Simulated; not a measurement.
Theory: DFT PBE, scalar-relativistic, plane waves, PAW. Settings: cutoff 420 eV, Γ-centred meshes spaced at most about 0.3 Å⁻¹, and about 0.25 Å⁻¹ or finer for metals (2π included), Gaussian smearing. No spin polarisation.

Temperature and zero-point effects are left out.

Two forms of BPd₄ were relaxed alike.

1.

```cif
data_structure
_symmetry_space_group_name_H-M 'P-43m'
_symmetry_Int_Tables_number 215
_cell_length_a 4.2026
_cell_length_b 4.2026
_cell_length_c 4.2026
_cell_angle_alpha 90.000
_cell_angle_beta 90.000
_cell_angle_gamma 90.000
_cell_volume 74.23
loop_
_atom_site_label
_atom_site_type_symbol
_atom_site_symmetry_multiplicity
_atom_site_Wyckoff_symbol
_atom_site_fract_x
_atom_site_fract_y
_atom_site_fract_z
_atom_site_occupancy
B1 B 1 b 0.50000 0.50000 0.50000 1
Pd1 Pd 4 e 0.23425 0.23425 0.23425 1
```

2.

```cif
data_structure
_symmetry_space_group_name_H-M 'Pmm2'
_symmetry_Int_Tables_number 25
_cell_length_a 2.8553
_cell_length_b 4.3628
_cell_length_c 5.8872
_cell_angle_alpha 90.000
_cell_angle_beta 90.000
_cell_angle_gamma 90.000
_cell_volume 73.34
loop_
_atom_site_label
_atom_site_type_symbol
_atom_site_symmetry_multiplicity
_atom_site_Wyckoff_symbol
_atom_site_fract_x
_atom_site_fract_y
_atom_site_fract_z
_atom_site_occupancy
B1 B 1 c 0.50000 0.00000 0.86061 1
Pd1 Pd 1 d 0.50000 0.50000 0.87561 1
Pd2 Pd 1 b 0.00000 0.50000 0.33346 1
Pd3 Pd 1 a 0.00000 0.00000 0.61633 1
Pd4 Pd 1 c 0.50000 0.00000 0.19100 1
```

Problem. Which is lower in energy, and by how much?

Solution. Cell 2 is lower, by 8 meV/atom. Cell 1 has space group P-43m (No. 215), 14.8 Å³/atom and no gap on its mesh; cell 2 has space group Pmm2 (No. 25), 14.7 Å³/atom and no gap. Counting Pd atoms around B (those within 1.25 times the shortest such distance or 1.15 times the sum of covalent radii), cell 1 has B 4 and cell 2 has B 5. In cell 1, B has 4 Pd at 1.93 Å; Pd has 1 B at 1.93 Å, 3 Pd at 2.78 Å and 6 Pd at 2.98 Å. In cell 2, around B lie 3 Pd at 1.95–2.03 Å and 2 Pd at 2.18 Å; Pd on its first site has 2 B at 2.18 Å and 10 Pd at 2.86–3.05 Å; Pd on its second site is surrounded by 8 Pd at 2.74–2.86 Å and 2 Pd at 3.05 Å; 2 more sites not described. Origin: cell 1, invented; cell 2, reached from a Materials Project cell. The lowest form computed isn't among them: it has space group P-6m2 (No. 187), 14.3 Å³/atom and lies 92 meV/atom below the best shown.

The k mesh leaves some 4 meV/atom of noise in the energy of each metallic cell. Cells relaxed within their symmetry can be saddle points. Some candidate types were left out of the draw beforehand, so a known form may be missing.
